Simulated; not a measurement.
**Calculated coordination and Li-7 quadrupole coupling for LiBH4 under strain**

Cell: an entry of the Crystallography Open Database (COD), relaxed with PBE at fixed cell and then changed (xy engineering shear strain of +2 %).

```cif
data_structure
_symmetry_space_group_name_H-M 'P 1'
_symmetry_Int_Tables_number 1
_cell_length_a 6.4497
_cell_length_b 3.7474
_cell_length_c 3.7474
_cell_angle_alpha 90.166
_cell_angle_beta 90.811
_cell_angle_gamma 89.189
_cell_volume 90.55
loop_
_atom_site_label
_atom_site_type_symbol
_atom_site_fract_x
_atom_site_fract_y
_atom_site_fract_z
_atom_site_occupancy
Li1 Li 0.00000 0.99834 0.99834 1
Li2 Li 0.50000 0.99834 0.99834 1
B3 B 0.25000 0.48443 0.01743 1
B4 B 0.75000 0.01743 0.48443 1
H5 H 0.25000 0.75377 0.19559 1
H6 H 0.75000 0.19559 0.75377 1
H7 H 0.09661 0.47145 0.82556 1
H8 H 0.90339 0.82556 0.47145 1
H9 H 0.40339 0.47145 0.82556 1
H10 H 0.59661 0.82556 0.47145 1
H11 H 0.25000 0.25076 0.23973 1
H12 H 0.75000 0.23973 0.25076 1
```

Atoms are numbered from 1 in the order listed; like atoms form one site, named after its first atom.

Method: Kohn–Sham DFT, PBE, plane waves and PAW, scalar-relativistic, 420 eV cutoff, Γ-centred 5×7×7 k-points, Fermi–Dirac smearing 0.02 eV.

Q(Li-7) = -40.10 mb.

Q: Order the Li environments from the weakest to the strongest quadrupole coupling.
A. Li2: 8 H at 1.98–2.17 Å
B. Li1: 8 H at 1.98–2.16 Å

A: A (0.024 MHz, η = 0.50), B (0.043 MHz, η = 0.05).

The run behind this (12 atoms in its input) needed 18 s (wall time) on one thread of Arm Neoverse V2. Command: `dft run input.yaml --threads 1 --pin off --max-ram 2560MiB --backend cpu --events-out ev --progress --plain --runs-dir out`. The host was shared, so the time is rough. The program was a development build.
